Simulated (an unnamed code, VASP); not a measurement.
One calculation of Fe, two programs

Contents of INCAR:

```
  ALGO = Normal
  EDIFF = 1E-7
  EDIFFG = -0.04
  ENCUT = 600
  GGA = PS
  IBRION = 2
  ISIF = 3
  ISMEAR = 0
  LASPH = T
  LCHARG = F
  LREAL = F
  LWAVE = F
  NELM = 100
  NSW = 90
  PREC = Accurate
  SIGMA = 0.1
```

KPOINTS

```
k-points
0
Gamma
  10 10 10
```

The input POSCAR:

```
Fe
1.0
   -1.2253268225      1.2253268225      3.6270946917
    1.2253268225     -1.2253268225      3.6270946917
    1.2253268225      1.2253268225     -3.6270946917
Fe
2
Direct
    0.8518367000      0.8518367000      0.0000000000
    0.1481633000      0.1481633000      0.0000000000
```

Input for the unnamed code:

```yaml
crystal:
  lattice:
    - [-1.2253268225, 1.2253268225, 3.6270946917]
    - [1.2253268225, -1.2253268225, 3.6270946917]
    - [1.2253268225, 1.2253268225, -3.6270946917]
  atoms:
    - { symbol: Fe, position: [0.8518367, 0.8518367, 0.0] }
    - { symbol: Fe, position: [0.1481633, 0.1481633, 0.0] }
basis:
  ecutwfc: 420
kpoints:
  mp_grid: { grid: [10, 10, 10] }
hamiltonian:
  xc: pbesol
scf:
  occupations: { method: gaussian, width: 0.1 }
  lower_state_search: "off"
output:
  forces: true
  stress: true
  eigenvalues: true
relax:
  adjacent_minimum: "off"
  f_tol: 0.04
  max_steps: 70
  cell: { stress_tol: 0.4 }
```

Alike in both runs: task relaxation of cell and atoms; functional PBEsol; k mesh 10 × 10 × 10; occupations gaussian, width 0.1 eV; no spin polarisation.

|  | VASP | unnamed code |
| --- | --- | --- |
| version | VASP 6.6.1 | unnamed code |
| potentials or method | VASP PAW PBE potentials, release 64 (Fe) | scalar-relativistic, plane waves, PAW |
| plane-wave cutoff (eV) | 600 | 420 |
| valence electrons in the cell | 16 | 32 |

VASP gave:

| Item | Value |
| --- | --- |
| gap on the k mesh at the Fermi level, each at its own relaxed structure (eV) | none |
| relaxed volume (Å³/atom) | 10.85 |
| relaxed cell length with the largest relative difference (Å) | 4.011 |

Problem. Which values does the unnamed code return?

Solution. gap on the k mesh at the Fermi level, each at its own relaxed structure (eV): none; relaxed volume (Å³/atom): 10.89; relaxed cell length with the largest relative difference (Å): 4.018.

A gap of «none» marks a metal or a gap that the smearing closes. The two sets of potentials don't hold the same shells in valence.

Caveats: the k mesh is coarse (spacing up to 0.36 Å⁻¹), so the values aren't converged; the PAW data sets were made with another functional, which shifts forces and pressure a little (VASP); the run has no spin polarisation. Spin polarisation is off, so any magnetic state and its effect on volume and gap are missing.
